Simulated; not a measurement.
Level of theory: DFT PBE, scalar-relativistic, plane waves, PAW. All cells share a 420 eV cutoff and Γ-centred k meshes spaced about 0.3 Å⁻¹ or finer (0.25 for metals, 2π included). No spin polarisation.

Relaxed forms of Si₅P₂:

Cell 1.

```
CELL_PARAMETERS angstrom
3.68645 0.00000 0.00000
-1.84323 3.19256 0.00000
0.00000 0.00000 26.48052
ATOMIC_POSITIONS crystal
Si 0.66667 0.33333 0.89479
Si 0.33333 0.66667 0.10521
Si 0.33333 0.66667 0.01639
Si 0.66667 0.33333 0.98361
Si 0.66667 0.33333 0.33379
Si 0.00000 0.00000 0.45542
Si 0.66667 0.33333 0.42262
Si 0.33333 0.66667 0.66621
Si 0.00000 0.00000 0.54458
Si 0.33333 0.66667 0.57738
P 0.00000 0.00000 0.85859
P 0.00000 0.00000 0.14141
P 0.33333 0.66667 0.29754
P 0.66667 0.33333 0.70246
```

Cell 2.

```
CELL_PARAMETERS angstrom
1.88909 1.09066 10.84047
-1.88909 1.09066 10.84047
0.00000 -2.18133 10.84047
ATOMIC_POSITIONS crystal
Si 0.22838 0.22838 0.22838
Si 0.77162 0.77162 0.77162
Si 0.46364 0.46364 0.46364
Si 0.53636 0.53636 0.53636
Si 0.00000 0.00000 0.00000
P 0.29783 0.29783 0.29783
P 0.70217 0.70217 0.70217
```

Task: How do gap and energy differ between these forms?

Result: Gaps on the mesh: 0.65 eV for cell 1, none for cell 2. Lowest in energy is cell 1; cell 2 lies 44 meV/atom higher. The lowest form also has the widest gap. Counting Si atoms around P (those within 1.25 times the shortest such distance or 1.15 times the sum of covalent radii; a plus sign parts nearer from farther groups): cell 1 (P-3m1, 22.3 Å³/atom) has P 3 and Si–Si nets (shortest 2.30 Å); cell 2 (R-3m, 19.1 Å³/atom) has P 1+3 and Si–Si nets (shortest 2.33 Å).

Gaps are read on each cell's k mesh and can be smaller between its points; Kohn–Sham gaps at this level usually fall short of measured ones, and a small gap can close altogether. No dispersion correction is applied, so the spacing and binding between layers, chains or molecules are poorly described (P-3m1), and this can change margins and order among such cells. With atoms moved at random, cell 1 came back. Cell 2 had no clear such test and can be a saddle point. Some structure types and database cells were kept out of the candidates from the start, so a known form may be missing.

Wall times, where recorded: PBE cell relaxation (2 runs, 7 to 14 atoms), 82 s to 4.3 min each on one thread; PBE phonon run, 27 min on 3 threads. They ran on Intel Xeon at 2.5 GHz (Skylake/Cascade Lake). Launch command of the longest: `dft run input.yaml --threads 3 --pin off --max-ram 7680MiB --backend cpu --events-out ev --progress --plain --runs-dir out`. Each time covers all that its run computed. The hosts were shared, so the times are rough. The program was a development build.
